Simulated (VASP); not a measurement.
# GeSe (strained rocksalt): one PBE single-point calculation in two programs

```yaml
crystal:
  lattice:
    - [0.00000, 2.69845, 2.69845]
    - [2.69845, 0.00000, 2.69845]
    - [2.69845, 2.69845, 0.00000]
  atoms:
    - { symbol: Ge, position: [0.00000, 0.00000, 0.00000] }
    - { symbol: Se, position: [0.50000, 0.50000, 0.50000] }
```

Datasets and cutoffs are each program's own. VASP's cell holds 20 valence electrons and the unnamed code's 30. The unnamed code's stress includes a Pulay correction; VASP's doesn't.

Cutoffs: 520 eV in VASP, 420 eV in the unnamed code. k meshes: 8×8×8 and 8×8×8.

|  | VASP | unnamed code |
| --- | --- | --- |
| gap between bands v and c | 0.00 eV | 0.00 eV |
| least direct gap | 0.00 eV | 0.00 eV |
| pressure | 11.4 GPa | 11.3 GPa |

Band v is the last that the valence electrons fill when counted band by band, and c is the next. Levels in eV from the top of v, the unnamed code:

| point | v−1 | v | c | c+1 |
| --- | --- | --- | --- | --- |
| Γ | -2.74 | -2.74 | 4.41 | 4.41 |
| X | -4.91 | -4.91 | 2.18 | 6.31 |
| K | -4.30 | -3.44 | 3.76 | 3.80 |
| L | -2.51 | -0.08 | 0.37 | 0.37 |
| W | -6.45 | -0.99 | 1.08 | 5.65 |

VASP:

```json
{"point": "Γ", "v−1": "-2.74", "v": "-2.74", "c": "4.41", "c+1": "4.41"}
{"point": "X", "v−1": "-4.91", "v": "-4.91", "c": "2.18", "c+1": "6.32"}
{"point": "K", "v−1": "-4.30", "v": "-3.44", "c": "3.76", "c+1": "3.80"}
{"point": "L", "v−1": "-2.50", "v": "-0.08", "c": "0.36", "c+1": "0.36"}
{"point": "W", "v−1": "-6.46", "v": "-0.98", "c": "1.08", "c+1": "5.65"}
```

The PBE single point behind this (2 atoms in its input) needed 15 s of wall time on one MPI rank of Intel Xeon Platinum 8488C. Command: `mpirun -np 1 vasp_std`. The host was shared with other jobs, which can slow a run.
